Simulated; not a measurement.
Molecular dynamics on a 2×2×2 supercell (32 atoms) of Li3Bi (BiF3 type), relaxed with r2SCAN. Forces come from PBE in a plane-wave code: a Langevin thermostat at fixed volume, 800 K, steps of 1 fs. Spin polarisation is off, nuclei are classical, and the run is far too short for thermal averages. The structure comes from a prototype and may be hypothetical.

```yaml
crystal:
  lattice:
    - [0.0, 6.7013892097, 6.7013892097]
    - [6.7013892097, 0.0, 6.7013892097]
    - [6.7013892097, 6.7013892097, 0.0]
  atoms:
    - { symbol: Li, position: [0.125, 0.125, 0.125] }
    - { symbol: Li, position: [0.375, 0.375, 0.375] }
    - { symbol: Li, position: [0.25, 0.25, 0.25] }
    - { symbol: Bi, position: [0.0, 0.0, 0.0] }
    - { symbol: Li, position: [0.125, 0.125, 0.625] }
    - { symbol: Li, position: [0.375, 0.375, 0.875] }
    - { symbol: Li, position: [0.25, 0.25, 0.75] }
    - { symbol: Bi, position: [0.0, 0.0, 0.5] }
    - { symbol: Li, position: [0.125, 0.625, 0.125] }
    - { symbol: Li, position: [0.375, 0.875, 0.375] }
    - { symbol: Li, position: [0.25, 0.75, 0.25] }
    - { symbol: Bi, position: [0.0, 0.5, 0.0] }
    - { symbol: Li, position: [0.125, 0.625, 0.625] }
    - { symbol: Li, position: [0.375, 0.875, 0.875] }
    - { symbol: Li, position: [0.25, 0.75, 0.75] }
    - { symbol: Bi, position: [0.0, 0.5, 0.5] }
    - { symbol: Li, position: [0.625, 0.125, 0.125] }
    - { symbol: Li, position: [0.875, 0.375, 0.375] }
    - { symbol: Li, position: [0.75, 0.25, 0.25] }
    - { symbol: Bi, position: [0.5, 0.0, 0.0] }
    - { symbol: Li, position: [0.625, 0.125, 0.625] }
    - { symbol: Li, position: [0.875, 0.375, 0.875] }
    - { symbol: Li, position: [0.75, 0.25, 0.75] }
    - { symbol: Bi, position: [0.5, 0.0, 0.5] }
    - { symbol: Li, position: [0.625, 0.625, 0.125] }
    - { symbol: Li, position: [0.875, 0.875, 0.375] }
    - { symbol: Li, position: [0.75, 0.75, 0.25] }
    - { symbol: Bi, position: [0.5, 0.5, 0.0] }
    - { symbol: Li, position: [0.625, 0.625, 0.625] }
    - { symbol: Li, position: [0.875, 0.875, 0.875] }
    - { symbol: Li, position: [0.75, 0.75, 0.75] }
    - { symbol: Bi, position: [0.5, 0.5, 0.5] }
kpoints:
  mp_grid: { grid: [2, 2, 2] }
hamiltonian:
  xc: pbe
scf:
  occupations: { method: fermi_dirac, width: 0.069 }
md:
  ensemble: nvt_langevin
  temperature: 800
  timestep: 1.0
  n_steps: 40
  initial_velocities: maxwell_boltzmann
  seed: 5825
```

Run as `dft run input.yaml --threads 4 --pin off --max-ram 3686MiB --backend cpu --events-out ev --progress --plain --runs-dir out`.

Question: It ran on 4 threads of Arm Neoverse V1, on a shared host. About how long did it take, and what peak of host memory did it reach?

Answer: About 5.3 min, with a peak of 2.4 GiB.

```
step  t (fs)  T (K)  free energy F from step 0 (meV/atom)  kinetic energy (meV/atom)  largest force (eV/Å)
   0       0    775                                   0.0                      100.2                  0.00
   1       1    775                                   0.2                      100.2                  0.09
   2       2    775                                   0.9                      100.2                  0.18
   3       3    731                                   1.9                       94.5                  0.27
   4       4    728                                   3.4                       94.2                  0.38
   5       5    738                                   5.3                       95.4                  0.48
   6       6    732                                   7.6                       94.7                  0.59
   7       7    716                                  10.3                       92.6                  0.71
   8       8    693                                  13.4                       89.6                  0.83
   9       9    678                                  16.8                       87.7                  0.95
  10      10    639                                  20.6                       82.6                  1.08
  11      11    618                                  24.6                       79.8                  1.21
  12      12    591                                  29.0                       76.4                  1.36
  13      13    582                                  33.6                       75.3                  1.50
  14      14    549                                  38.4                       71.0                  1.65
  15      15    508                                  43.3                       65.7                  1.80
  16      16    481                                  48.0                       62.1                  1.92
  17      17    460                                  52.7                       59.4                  2.03
  18      18    444                                  57.5                       57.4                  2.14
  19      19    394                                  62.0                       51.0                  2.24
  20      20    351                                  65.9                       45.4                  2.32
  21      21    324                                  69.4                       41.8                  2.38
  22      22    328                                  72.5                       42.4                  2.41
  23      23    296                                  75.0                       38.2                  2.41
  24      24    290                                  76.7                       37.5                  2.38
  25      25    311                                  77.9                       40.2                  2.33
  26      26    315                                  78.7                       40.8                  2.27
  27      27    325                                  79.0                       42.0                  2.18
  28      28    312                                  78.8                       40.4                  2.07
  29      29    318                                  78.1                       41.1                  1.96
  30      30    352                                  77.1                       45.5                  1.84
  31      31    375                                  75.8                       48.4                  1.71
  32      32    389                                  74.2                       50.2                  1.64
  33      33    400                                  72.3                       51.7                  1.64
  34      34    412                                  70.3                       53.3                  1.63
  35      35    480                                  68.2                       62.0                  1.62
  36      36    520                                  66.1                       67.2                  1.60
  37      37    550                                  64.0                       71.1                  1.58
  38      38    563                                  62.1                       72.8                  1.54
  39      39    574                                  60.4                       74.2                  1.50
  40      40    610                                  58.9                       78.8                  1.45
```

The temperature starts at 775 K, is lowest at step 24 (290 K, 24 fs) and ends at 610 K. The thermostat hasn't had time to restore it. The atoms start on their lattice sites with kinetic energy alone, so much of it first passes into potential energy. By the last step the atoms have moved 0.28 Å in the root mean square, the drift of the whole cell taken out, 0.53 Å at most.

Positions (Å) and forces (eV/Å) at step 40:
```
Li   1.896   1.818   1.576    -0.594  -0.384   0.114
Li   4.731   5.107   4.992     0.466  -0.355   0.152
Li   3.248   3.358   3.199    -0.103   0.151   0.239
Bi  -0.015  -0.014   0.086     0.315  -0.048  -0.363
Li   5.007   5.025   1.955     0.086   0.090  -0.398
Li   8.409   8.293   5.160    -0.160   0.279  -0.097
Li   6.966   6.564   3.448    -0.144   0.218  -0.163
Bi   3.337   3.445   0.029    -0.065   0.155  -0.324
Li   4.811   1.590   4.953     0.309   0.548   0.441
Li   7.900   5.189   8.330     0.969  -0.581   0.558
Li   6.694   3.187   6.262    -0.258  -0.215   0.377
Bi   3.384   0.071   3.418    -0.419  -0.669  -0.536
Li   7.961   4.910   5.089     0.874   0.055  -0.108
Li  12.012   8.280   8.467    -0.560   0.167  -0.035
Li  10.185   6.503   6.680    -0.083   0.001   0.165
Bi   6.691   3.283   3.269    -0.163  -0.074   0.207
Li   1.680   4.993   4.984     0.075   0.076   0.074
Li   4.954   8.499   8.364     0.268  -0.221  -0.091
Li   3.501   6.572   6.942    -0.308   0.148  -0.187
Bi  -0.029   3.362   3.297     0.086  -0.004   0.452
Li   4.806   8.316   5.005     0.505   0.023   0.192
Li   8.382  11.472   8.254    -0.123   0.354   0.300
Li   6.402  10.431   6.477     0.393  -0.607   0.383
Bi   3.380   6.717   3.336    -0.275  -0.247  -0.460
Li   5.066   4.983   8.152     0.040  -0.283   0.457
Li   8.400   8.243  11.371    -0.030   0.200   0.606
Li   6.424   6.696  10.330     0.121  -0.021  -0.321
Bi   3.304   3.278   6.794     0.507   0.031  -0.524
Li   8.477   8.309   8.277    -0.262  -0.007   0.233
Li  11.818  11.679  11.791    -0.304   0.455  -0.249
Li  10.250  10.330  10.376    -0.220  -0.118  -0.431
Bi   6.717   6.617   6.700    -0.943   0.883  -0.665
```
